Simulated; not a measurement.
**A sheet of SrIBr under strain**

A free-standing layer, 3 atoms in a cell of 4.621 × 4.621 Å at 120° (1T type), 3.41 Å between its outer nuclei, built from a prototype, its stability not tested in these runs. The program: PBE+D3(BJ), PAW, 420 eV, 6×6×1 mesh. It is strained by x per cent equally along both axes, atoms relaxed; y is the tensile stress along x per length. The small cell can't ripple, as a free sheet would under compression.

```tsv
x (%)	y (N/m)
-4.0	-0.94
-2.0	-0.44
0.0	-0.01
2.0	0.37
4.0	0.70
7.0	?
```

Question: Fit y = c1 x + c2 x² to the other rows, give the stiffness, and predict the missing row.

Answer: Least squares on the rows shown. y = 0.2045 x − 0.007574 x². The stiffness C11 + C12 is 100 c1 = 20 N/m, and the parabola would peak at x = 14 %, far outside the rows, so that is no strength. At x = 7.0 the fit asked for gives 1.06 N/m. The run gave 1.12 N/m, so the fit is 0.06 N/m too low, a small miss on the scale of the series. The form still works here, 38 % of the fitted range beyond its end.

Wall time of the runs with 3 atoms in the input, where recorded: PBE+D3(BJ) cell relaxation, 37 s; PBE+D3(BJ) relaxation (5 runs), 41 to 55 s each. They ran on one thread (processor not recorded). The times give a sense of scale, and aren't a controlled comparison. The program was a development build.
